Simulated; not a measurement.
The cell of YMg2CdSe is invented: random cell by space group and Wyckoff sites (P3m1, No. 156). Its size is a rough estimate.

```xyz
5
Lattice="4.5944 0.0000 0.0000 -2.2972 3.9789 0.0000 0.0000 0.0000 6.6544" Properties=species:S:1:pos:R:3 pbc="T T T"
Y     2.2972    1.3263    6.1781
Mg    0.0000    2.6526    5.9080
Mg    0.0000    0.0000    0.1463
Cd    2.2972    1.3263    1.9539
Se    0.0000    2.6526    1.1985
```

The calculation used an electronic-structure code, DFT PBE, scalar-relativistic, plane waves, PAW. Cutoff 420 eV, Gaussian smearing, Γ-centred meshes. Cell and atoms relax first on a coarse mesh, the cell is then made exact in the group found at 0.06 to 0.08 Å, and last on a converged mesh; the steps can't lower the symmetry of their start. No spin polarisation.

A guess keeps its type if space group and coordination stay and the shape of the cell changes little (axis ratios within about 15 %, angles within 6°); the volume may change.

Q: Does this structure survive the relaxation?

A: It doesn't keep its type. The symmetry stays P3m1 (No. 156). The volume per atom grows by 11.7 %, from 24.3 to 27.2 Å³. The shortest distance goes from 1.94 Å (Mg–Se) to 2.65 Å (Mg–Se). The ratio c/a of the conventional cell changes by a factor of 0.93. Counting neighbours within 15 % of an atom's shortest distance, the start has Cd 4, Mg 1/9, Se 1, Y 7 and the end Cd 8, Mg 4/6, Se 4, Y 3. In detail, at the end Y has 3 Se at 2.82 Å and 2 Cd at 3.29–3.30 Å; Mg on its first site has 1 Se at 2.65 Å, 3 Cd at 2.90 Å and 3 Mg at 3.13 Å; Cd is surrounded by 6 Mg at 2.89–2.90 Å and 2 Y at 3.29–3.30 Å; Se has 1 Mg at 2.65 Å and 3 Y at 2.82 Å; 1 more site not described.

Space group P3m1 (No. 156). a = 4.878 Å, b = 4.878 Å, c = 6.594 Å, α = 90.00°, β = 90.00°, γ = 120.00°
```csv
atom,site,symmetry,x,y,z
Y,1a,3m.,0.0000,0.0000,0.9592
Mg,1c,3m.,0.6667,0.3333,0.5663
Mg,1b,3m.,0.3333,0.6667,0.3590
Cd,1a,3m.,0.0000,0.0000,0.4588
Se,1c,3m.,0.6667,0.3333,0.9687
```

The last run used a 6×6×6 mesh for its 5-atom cell and Gaussian smearing of 0.10 eV. Symmetry constrained the relaxation, so the result can be a saddle point. Another cell of the same search, in P4mm, lies 113 meV/atom lower, so this cell isn't the stable form at this level.

In counts of neighbours, a slash parts the counts of unlike sites.

Cost: 3 of the runs behind this (PBE cell relaxation; inputs of 5 atoms) took 27 s to 2.1 min of wall time each, on 1 to 4 threads of Arm Neoverse V2. Launch command of the longest: `dft run input.yaml --threads 1 --pin off --max-ram 2560MiB --backend cpu --events-out ev --progress --plain --runs-dir out`. The hosts were shared with other jobs. The program was a development build.
